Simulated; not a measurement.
## IrCl2 (1T sheet): Hubbard U and Hund's J by constrained RPA

Wanted: the parameters of a Hubbard-Kanamori model for IrCl2 (1T sheet).

Calculated with an electronic-structure code; non-magnetic LDA, then constrained RPA, plane waves, PAW.

### Step 1. Set-up

The cell holds 3 atoms: 1 Ir and 2 Cl. Cell: a = 3.624 Å, b = 3.624 Å, c = 30.112 Å, α = 90.0°, β = 90.0°, γ = 120.0°. Vacuum lies along c.

Coordinates:

```cif
data_structure
_symmetry_space_group_name_H-M 'P 1'
_symmetry_Int_Tables_number 1
_cell_length_a 3.6245
_cell_length_b 3.6245
_cell_length_c 30.1118
_cell_angle_alpha 90.000
_cell_angle_beta 90.000
_cell_angle_gamma 120.000
_cell_volume 342.58
loop_
_atom_site_label
_atom_site_type_symbol
_atom_site_fract_x
_atom_site_fract_y
_atom_site_fract_z
_atom_site_occupancy
Ir1 Ir 0.00000 0.00000 0.31808 1
Cl2 Cl 0.33333 0.66667 0.35687 1
Cl3 Cl 0.66667 0.33333 0.27929 1
```

The structure was relaxed with LDA. The structure was generated from a model, not taken from a measurement. The runs that relaxed it are not among those shown. The program's search for lower electronic states was switched off, so nothing shows that the state found is the lowest. Spin-orbit coupling is left out unless a step names it. The default PAW set here is soft_2. Its files were made with PBE. The Coulomb interaction is cut off across the vacuum.

### Step 2. LDA bands and orbital weights

This step: DFT, LDA, plane waves, PAW.

input.yaml reads:

```yaml
crystal:
  lattice:
    - [0.0, 2.56290611, 2.56290611]
    - [2.56290611, -2.56290611, 0.0]
    - [17.38503569, 17.38503569, -17.38503569]
  atoms:
    - { symbol: Ir, position: [0.0, 0.0, 0.3180797022] }
    - { symbol: Cl, position: [0.3333333333, 0.6666666667, 0.3568718616] }
    - { symbol: Cl, position: [0.6666666667, 0.3333333333, 0.2792875428] }
  periodic: [true, true, false]
kpoints:
  mp_grid: { grid: [6, 6, 1] }
  band_path:
    path:
      - [0.0, 0.0, 0.0]
      - [0.5, 0.0, 0.0]
      - [0.33333333, 0.33333333, 0.0]
      - [0.0, 0.0, 0.0]
    npoints: 10
hamiltonian:
  xc: lda
scf:
  occupations: { method: gaussian, width: 0.08 }
  n_extra_bands: 19
  max_iter: 150
  lower_state_search: "off"
output:
  eigenvalues: true
  forces: true
  stress: true
  fatbands: true
  write_density: true
  write_potential: true
  elf: true
  volumetric_format: npy
```

Run with:

```bash
> dft run input.yaml --threads 4 --pin off --max-ram 14745MiB --backend cpu --events-out ev --progress --plain --runs-dir out
```

Numbers of over 12 decimals in the logs are rounded to 6 here.

What it wrote:

```text
scf.n_extra_bands = 19 over 16 filled bands (N_el = 31.0): the run solves 35 bands
Engine: dft, aarch64-unknown-linux-gnu
Pseudopotentials: kind: paw
Pseudopotential: Ir, paw, valence charge 17, recommended cutoff 420 eV (normal), Ir.paw
Pseudopotential: Cl, paw, valence charge 7, recommended cutoff 420 eV (normal), Cl.paw
Functional definition: SPW92
  exchange = slater_x
  correlation = pw_c
Crystal: 3 atoms, lattice volume = 342.580 Å³
Basis set: ecut = 420 eV, 6593 PW (Γ)
Bands: 35, of which v1, the nominal top of the filled ones, is band 16 counted from 1 (15 counted from 0)
Symmetry: 12 space group operations
Space group: P-3m1 (ITA 164), of the structure as read, at distance tolerance 7.0e-5 Å
k-points: 7 of 36
Non-local potential: Ir, projectors of the file, l = 0: 3, l = 1: 2, l = 2: 2, l = 3: 1
Non-local potential: Cl, projectors of the file, l = 0: 2, l = 1: 2, l = 2: 2
PAW form: soft (Blöchl's): semilocal exchange-correlation on the pseudo side does not see the compensation charge
PAW frozen core: Ir, regenerated for the run's functional, and the local potential with it (the file was generated under x = pbe(κ = 0.804, μ = 0.219515), c = pbe(β = 0.066725))
PAW frozen core: Cl, regenerated for the run's functional, and the local potential with it (the file was generated under x = pbe(κ = 0.804, μ = 0.219515), c = pbe(β = 0.066725))
PAW one-centre angular grid: Ir, 590 points (default); XC on 64 Gauss nodes
PAW one-centre angular grid: Cl, 110 points (default); XC on 64 Gauss nodes
Initial density: superposition of atomic densities (neutral atoms: chi_scale 0, normalization atom), corrected by the library's trained network
Initial wavefunctions: pseudopotential atomic-orbital guess
Functional: x = slater, c = lda
SCF iter   1: F=—  HF=-13751.008292 eV  |F-HF|=—  |Δ(HF+E_count)|=         —  Δρ=4.02e-3  dr2=2.87e-2  ethr=1.77e-3  ⟨swp⟩=11.3  Hψ=1883  notcnv=0  defer=55
preconditioner: auto → LDOS  [metal: Δε(μ)=0.070 eV  Ē_g=14.394 eV  σ=0.080 eV  W_gap=0.45  n_scr=16 (ndim 8)  ℏωp=9.6 eV  f_vac=0.804  D(μ)=6.39/eV (n_scr^D=16)  β→1.0]
SCF iter   2: F=—  HF=-13751.005488 eV  |F-HF|=—  |Δ(HF+E_count)|=   2.80e-3  Δρ=2.21e-3  dr2=1.33e-2  ethr=9.25e-5  ⟨swp⟩=3.0  Hψ=523  notcnv=0  defer=86
SCF iter   3: F=—  HF=-13751.001329 eV  |F-HF|=—  |Δ(HF+E_count)|=   4.16e-3  Δρ=4.80e-4  dr2=8.58e-4  ethr=4.28e-5  ⟨swp⟩=3.3  Hψ=373  notcnv=0  defer=86
SCF iter   4: F=—  HF=-13751.001262 eV  |F-HF|=—  |Δ(HF+E_count)|=   6.69e-5  Δρ=1.98e-4  dr2=2.06e-4  ethr=2.77e-6  ⟨swp⟩=3.1  Hψ=276  notcnv=0  defer=86
SCF iter   5: F=—  HF=-13751.001242 eV  |F-HF|=—  |Δ(HF+E_count)|=   2.05e-5  Δρ=9.89e-5  dr2=6.37e-5  ethr=6.65e-7  ⟨swp⟩=2.7  Hψ=294  notcnv=0  defer=86
SCF iter   6: F=—  HF=-13751.001354 eV  |F-HF|=—  |Δ(HF+E_count)|=   1.12e-4  Δρ=7.07e-5  dr2=3.71e-5  ethr=2.05e-7  ⟨swp⟩=1.7  Hψ=257  notcnv=0  defer=86
SCF iter   7: F=—  HF=-13751.001356 eV  |F-HF|=—  |Δ(HF+E_count)|=   2.15e-6  Δρ=4.45e-5  dr2=1.00e-5  ethr=1.20e-7  ⟨swp⟩=2.3  Hψ=241  notcnv=0  defer=86
SCF iter   8: F=—  HF=-13751.001360 eV  |F-HF|=—  |Δ(HF+E_count)|=   4.05e-6  Δρ=1.86e-5  dr2=1.70e-6  ethr=3.23e-8  ⟨swp⟩=2.6  Hψ=231  notcnv=0  defer=86
SCF iter   9: F=—  HF=-13751.001362 eV  |F-HF|=—  |Δ(HF+E_count)|=   1.21e-6  Δρ=6.34e-6  dr2=1.02e-7  ethr=5.48e-9  ⟨swp⟩=3.6  Hψ=329  notcnv=0  defer=86
SCF iter  10: F=-13751.001362 eV  HF=-13751.001362 eV  |F-HF|=6.19e-9  |Δ(HF+E_count)|=   1.14e-7  Δρ=1.77e-6  dr2=1.25e-8  ethr=3.23e-10  ⟨swp⟩=29.9  Hψ=2912  notcnv=0
SCF 1 converged in 10 iterations: F = -13751.001362 eV  dr2 = 1.25e-8
  greatest PAW one-centre occupation: 1.000 electrons in one spin orbital (limit 2), on the Ir atom at site 0 (counted from 0), in its partial waves of l = 0
NSCF: frozen V_eff on 31 k-points
WARN: The output density's exchange-correlation potential varies sharply where the density is thin. Do not read a vacuum level from v_tot or v_xc, or from such a field of the output density. On a cell that repeats whose density bears no net charge and no dipole along the vacuum's axis use v_es (v_loc + v_h of the components); under efield.dipole_correction with no amplitude use v_es + v_field, which holds any externa [...]
SCF converged after 10 iterations
Free energy (F): -13751.001362 eV
Harris-Foulkes:  -13751.001362 eV  (|F-HF|=6.19e-9)
Internal energy: -13750.977442 eV  (E = F + TS)
E sigma→0 (E₀):  -13750.989402 eV
Entropy (-TS):   -0.023920 eV (-7.973 meV/atom)
Fermi energy:    -4.291025 eV
--- Per-component energies (eV) ---
  E_band       = -782.335578
  E_kinetic    = 950.377089
  E_local      = -51563.193311  (includes V_loc(G=0)·N_el)
  E_nonlocal   = 142.471710
  E_hartree    = 25232.544932
  E_xc         = -477.027721
  E_vxc        = -541.190159  (∫ρ·V_xc dr)
  E_paw        = -10204.618387  (= ΣΔE_a)
  E_vpaw       = -235.891562  (= ΣTr[D̂ρ^β])
  E_aug_tail   = 0.000261  (compensation charges beyond the density's cutoff)
  E_ewald      = 22167.675400
  E_core_change = 0.792586  (= ΣΔE_core)
  E_smearing   = -0.023920  (= −TS)
  E_closure    = -0.000000  (closes the sum)
  Σ components = -13751.001362   (vs F -13751.001362, Δ=0.00e0)
--- Forces (eV/Å), atoms counted from 1 ---
  atom   1  Ir     0.00000000     0.00000000     0.00000000
  atom   2  Cl     0.02113865     0.02113865    -0.02113865
  atom   3  Cl    -0.02113865    -0.02113865     0.02113865
  max |Σ_I F_I| component: 0.00e0 eV/Å
--- 2D stress c σ (N/m, compression-positive) ---
       -0.050405       0.025203      -0.025203
        0.025203      -0.050405      -0.025203
       -0.025203      -0.025203      -0.050405
  P = ½ c Tr σ = -0.0756 N/m
--- Band table (eV; the first three rows and the last of 7) ---
  k-point 0: bands = [... 12 lower, -7.4701, -7.4701, -6.1747, -3.5688, -3.5688, -2.0534, -0.9406 (-0.9406°), -0.4833 (-0.4848°), ... 15 higher]
  k-point 1: bands = [... 12 lower, -7.2073, -6.8880, -5.9374, -4.3321, -3.8286, -1.2457 (-1.2457°), -0.2697 (-0.2701°), 0.1836 (0.1796°), ... 15 higher]
  k-point 2: bands = [... 12 lower, -7.1651, -6.5314, -6.1842, -4.3400, -3.8823, -0.7450, 0.1869 (0.1869°), 1.0335 (1.0330°), ... 15 higher]
  k-point 6: bands = [... 12 lower, -7.0645, -6.2316, -6.2316, -4.1914, -4.1914, 0.1074, 2.1745, 2.4493, ... 15 higher]
  ° read free of the cell's end (the report's vacuum.weakly_bound_levels)
  °? not known for the slab's own: over its row's bound_up_to_ev there, or no deeper under its free states than its continued_xc_part_ev in size
```

It took 7.7 s on 4 threads of Arm Neoverse V1, shared host; peak memory 0.6 GiB; 28 s of CPU time.

Reading the cycles: dr2 is the Hartree energy of the density residual (eV), the measure of convergence; HF is the Harris–Foulkes estimate of the energy, which meets the free energy F at convergence.

Electronic bands along the path, in eV, zero at the Fermi level:

```
  point  band 12  band 13  band 14  band 15  band 16  band 17  band 18  band 19
      Γ    -4.76    -3.18    -3.18    -1.88     0.72     0.72     2.24     3.35
halfway    -4.56    -2.87    -2.31    -1.66    -0.24     0.36     3.77     3.94
      M    -5.26    -2.90    -2.36    -2.33     0.46     0.60     3.52     4.29
halfway    -5.42    -2.68    -2.20    -2.16     0.23     0.34     3.93     5.21
      K    -5.86    -2.77    -1.94    -1.94     0.10     0.10     4.40     6.47
halfway    -4.59    -2.66    -2.21    -1.82    -0.08     0.01     4.11     4.63
      Γ    -4.76    -3.18    -3.18    -1.88     0.72     0.72     2.24     3.35
```

Of the projections kept (Ir 5d, Cl 3p), the largest for each band there; the rest of the weight can lie on other orbitals:

```
point     band 12     band 13     band 14     band 15     band 16     band 17     band 18     band 19
    Γ  Cl 3p 0.99  Ir 5d 0.98  Ir 5d 0.98  Ir 5d 0.71  Ir 5d 0.53  Ir 5d 0.53  Cl 3p 0.12           -
    M  Cl 3p 0.99  Ir 5d 0.80  Ir 5d 0.94  Ir 5d 0.99  Ir 5d 0.64  Ir 5d 0.56  Cl 3p 0.21  Cl 3p 0.01
    K  Cl 3p 0.98  Ir 5d 0.98  Ir 5d 0.82  Ir 5d 0.82  Ir 5d 0.61  Ir 5d 0.61  Cl 3p 0.24           -
    Γ  Cl 3p 0.99  Ir 5d 0.98  Ir 5d 0.98  Ir 5d 0.71  Ir 5d 0.53  Ir 5d 0.53  Cl 3p 0.12           -
```

ELF in the ca plane at fractional y = 0.000, with atoms of Ir within 0.2 Å of it. It is the smooth field of the valence electrons, not physical close to the nuclei.

Ten even steps from '0' (0.00) to '9' (0.69), each cell a mean:
```
00000000000000000002468889742100000000000000
00000000000000000012334785332100000000000000
00000000000000000134543343455320000000000000
00000000000000001368875223788742000000000000
00000000000000001479985214799852000000000000
00000000000000001246764223577531000000000000
00000000000000000013333564333210000000000000
00000000000000000001346997532100000000000000
00000000000000000002479869853100000000000000
```
Columns run along c (16.0 Å, from fractional 0.03 to 0.56 of the cell), rows up along a (3.6 Å). Atoms in or near the plane, at fractional coordinates: Ir at (0.32, 0.00).

Valence density in the ca plane at fractional y = 0.000, with atoms of Ir within 0.2 Å of it. It is the smooth field of the valence electrons, not physical close to the nuclei.

Ten steps, logarithmic in the rise over the least value, from '0' (0.0 e/Å³) to '9' (8.9 e/Å³), each cell a mean:
```
00000000000000000001258998631000000000000000
00000000000000000001235776421000000000000000
00000000000000000011233443322100000000000000
00000000000000000012333223332100000000000000
00000000000000000012333222333210000000000000
00000000000000000012333333332100000000000000
00000000000000000001234564321100000000000000
00000000000000000001247897531000000000000000
00000000000000000001258999631000000000000000
```
Columns run along c (16.0 Å, from fractional 0.03 to 0.56 of the cell), rows up along a (3.6 Å). Atoms in or near the plane, at fractional coordinates: Ir at (0.32, 0.00).

### Step 3. Constrained RPA: Ir eg, bands v1 to c1, 6×6×1 mesh, medium accuracy

Constrained RPA screens the interaction with every transition except those inside the target bands, which a later many-body model would treat itself.

This step: constrained RPA on LDA, plane waves, PAW.

input.yaml, the sections that differ from step 2:

```yaml
kpoints:
  mp_grid: { grid: [6, 6, 1] }
output:
  crpa:
    kmesh: [6, 6, 1]
    target_bands: [v1, c1]
    projections: [{ species: Ir, l: d, shell: 5, orbitals: [dz2, dx2-y2] }]
  local_orbitals:
    kmesh: [12, 12, 1]
    orbitals: [{ species: Ir, l: d, shell: 5, orbitals: [dz2, dx2-y2] }]
    window: { bands: [v1, c1] }
    seedname: lo
# crystal, hamiltonian, scf: as in step 2
```

What it wrote:

```text
[...]
Crystal: 3 atoms, lattice volume = 342.580 Å³
Basis set: ecut = 420 eV, 6593 PW (Γ)
Bands: 35, of which v1, the nominal top of the filled ones, is band 16 counted from 1 (15 counted from 0)
Symmetry: 12 space group operations
[...]
k-points: 7 of 36
[...]
SCF iter   1: F=—  HF=-13751.008411 eV  |F-HF|=—  |Δ(HF+E_count)|=         —  Δρ=4.02e-3  dr2=2.87e-2  ethr=1.77e-3  ⟨swp⟩=11.3  Hψ=1883  notcnv=0  defer=55
[...]
SCF iter  10: F=-13751.001362 eV  HF=-13751.001362 eV  |F-HF|=6.32e-9  |Δ(HF+E_count)|=   1.20e-7  Δρ=1.78e-6  dr2=1.27e-8  ethr=3.23e-10  ⟨swp⟩=19.0  Hψ=1944  notcnv=0
SCF 1 converged in 10 iterations: F = -13751.001362 eV  dr2 = 1.27e-8
[...]
NSCF: frozen V_eff on 22 k-points
[...]
cRPA screening: q 1/36
cRPA screening: q 2/36
cRPA screening: q 8/36 (q-point 3)
cRPA screening: q 14/36 (q-point 4)
cRPA screening: q 17/36 (q-point 8)
cRPA screening: q 23/36 (q-point 9)
cRPA screening: q 35/36 (q-point 15)
SCF converged after 10 iterations
Free energy (F): -13751.001362 eV
[...]
Internal energy: -13750.977442 eV  (E = F + TS)
E sigma→0 (E₀):  -13750.989402 eV
Entropy (-TS):   -0.023920 eV (-7.973 meV/atom)
Fermi energy:    -4.291026 eV
[...]
--- Band table (eV; the first three rows and the last of 7) ---
  k-point 0: bands = [... 12 lower, -7.4701, -7.4701, -6.1747, -3.5689, -3.5689, -2.0534, -0.9406, -0.4833, ... 15 higher]
  k-point 1: bands = [... 12 lower, -7.2073, -6.8880, -5.9374, -4.3321, -3.8286, -1.2457, -0.2697, 0.1836, ... 15 higher]
  k-point 2: bands = [... 12 lower, -7.1651, -6.5314, -6.1842, -4.3400, -3.8823, -0.7450, 0.1869, 1.0335, ... 15 higher]
  k-point 6: bands = [... 12 lower, -7.0645, -6.2316, -6.2316, -4.1914, -4.1914, 0.1074, 2.1745, 2.4493, ... 15 higher]
  the weakly bound empty levels are not read free of the cell's end (no_gap_told)
--- cRPA (band scheme, projected local orbitals): target bands 16..17 (1-based), 2 Wannier function(s), 6×6×1 mesh, 34 bands' worth read of 39 solved, ecut_chi 136.0 eV, v(q+G=0) probe_charge, pair densities all_electron ---
  χ-basis size per q: N_G = 1212..1264
  window electrons = 1.0000, filled by tetrahedron_uncorrected; constrained ε̄⁻¹(q = 0, 0) head = 0.633822; min gauge Gram eig = 0.4628
  Kanamori averages over each shell's own Wannier functions (sites counted from 0, functions from 1):
    Site 0, 5D, 2 of 5 d orbitals (Wannier functions 1, 2; wannier90's mr 1, 4):
      screened: U = 2.6559 eV, U' = 2.1551 eV, J = 0.2504 eV
      screened, to within: U = 8.8e-3 eV, U' = 8.8e-3 eV, J = 5.6e-4 eV
      bare: V = 9.3002 eV, V' = 8.4318 eV, J = 0.4342 eV
  Hermiticity witness max|P − P†| over intra, direct and exchange elements: 3.93e-17 eV (screened), 1.78e-15 eV (bare)
  Reality witness max|Im| over intra, direct and exchange elements: 2.54e-16 eV (screened), 1.89e-17 eV (bare)
```

Elapsed: 1.8 min, on 4 threads; peak memory 1.8 GiB; 6.7 min of CPU time.

Numbers from this step:

```yaml
u: 2.656 eV
u_prime_inter_orbital: 2.155 eV
j: 0.2504 eV
bare_v: 9.300 eV
bare_j: 0.4342 eV
stated_bound_on_u: 0.008732 eV
u_over_bare_v: 0.2856
electrons_in_the_window: 1.0000
head_of_the_constrained_inverse_dielectric_matrix: 0.6338
least_eigenvalue_of_the_projection_s_overlap: 0.4628
target_functions: 2
bands_in_the_sums: 34
r_m_s_miss_of_the_model_bands: 3.22e-4 eV
width_of_the_target_bands: 0.9653 eV
weight_of_the_projected_orbitals_in_the_window: 0.5832
```

On the Ir eg shell, screening brings the on-site interaction from 9.3 eV down to U = 2.66 eV.

Kanamori averages over each shell's functions. Crpa shells, by row:

```
site  element  shell  orbitals  U (eV)  U' (eV)  J (eV)  bare V (eV)  bare V' (eV)  bare J (eV)  bound on U (eV)
   1       Ir     5D         2   2.656    2.155  0.2504          9.3         8.432       0.4342         0.008732
```

Density-density elements U_iijj, eV. U matrix, by row:

```
   orbital  Ir1 dz2  Ir1 dx2-y2
   Ir1 dz2    2.656       2.155
Ir1 dx2-y2    2.155       2.656
```

Exchange elements U_ijji, eV. J matrix, by row:

```
   orbital  Ir1 dz2  Ir1 dx2-y2
   Ir1 dz2        -        0.25
Ir1 dx2-y2     0.25           -
```

Projected local orbitals of the target window. The electronic bands at the labelled points (eV, zero at the Fermi level; # counts the bands kept):

```
  point     #1    #2
      Γ   0.72  0.72
halfway  -0.24  0.36
      M   0.46  0.60
halfway   0.23  0.34
      K   0.10  0.10
halfway  -0.08  0.01
      Γ   0.72  0.72
```

The same for Kohn-Sham, solved directly:

```
point    #1    #2
    Γ  0.72  0.72
    M  0.46  0.60
    K  0.10  0.10
    Γ  0.72  0.72
```

The first set of electronic bands as a text plot (rows in eV):

```
    0.7 |***                                                    *
    0.7 |                                                    ***
    0.6 | ****
    0.6 |                 *****                              ***
    0.5 |                                                  **
    0.5 |     **        **     *
    0.5 |                   ****
    0.4 |       **    **        **
    0.4 |           **    **      *
    0.3 |   **    **               *                     **
    0.3 |                         * *
    0.3 |                                    **            **
    0.2 |               **         * *         ***
    0.2 |                             **   **
    0.1 |                           *   *             ***
    0.1 |                            *   **
    0.1 |     **                      ***  **     **
    0.0 |             **                            **
    0.0 |                                    *****       **
   -0.1 |                                         **
   -0.1 |                                           **
   -0.1 |                                             ***
   -0.2 |       **  **
   -0.2 |         **
         Γ                   M           K                      Γ
```

Onsite levels, by row:

```
   orbital  level less Fermi level (eV)
   Ir1 dz2                       0.1992
Ir1 dx2-y2                       0.1992
```

Largest distinct elements between sites. Hoppings, by row:

```
      from          to     cell  distance (Å)   t (eV)
Ir1 dx2-y2  Ir1 dx2-y2    0 2 0         7.249   0.1178
   Ir1 dz2     Ir1 dz2   -2 0 0         7.249   0.0904
   Ir1 dz2  Ir1 dx2-y2  -2 -2 0         7.249  -0.0475
Ir1 dx2-y2  Ir1 dx2-y2  -2 -2 0         7.249   0.0355
Ir1 dx2-y2  Ir1 dx2-y2   0 -1 0         3.624   0.0236
   Ir1 dz2     Ir1 dz2  -2 -1 0         6.278   0.0236
   Ir1 dz2     Ir1 dz2   0 -1 0         3.624  -0.0223
   Ir1 dz2  Ir1 dx2-y2  -1 -1 0         3.624  -0.0199
Ir1 dx2-y2  Ir1 dx2-y2   1 -1 0         6.278   0.0195
   Ir1 dz2     Ir1 dz2  -1 -1 0         3.624   0.0121
   Ir1 dz2     Ir1 dz2  -1 -2 0         6.278   0.0112
Ir1 dx2-y2  Ir1 dx2-y2    1 1 0         3.624  -0.0108
```

(Continued in part 2 of 2.)

[Paths, hosts, dates, memory and timing lines, banners, echoed tables and standing remarks are left out of the program output.]

[Logs are printed without paths, hosts, clocks, repeated set-up lines and the standing remarks that a program may print on its own settings, such as how far it seeks lower states.]

[Runs of the session that timed out or met a known fault of the program may be left out.]

[Hosts, paths, dates, database ids (printed as entryN), source tags and the programs' standing remarks are cut or masked in the printed files.]
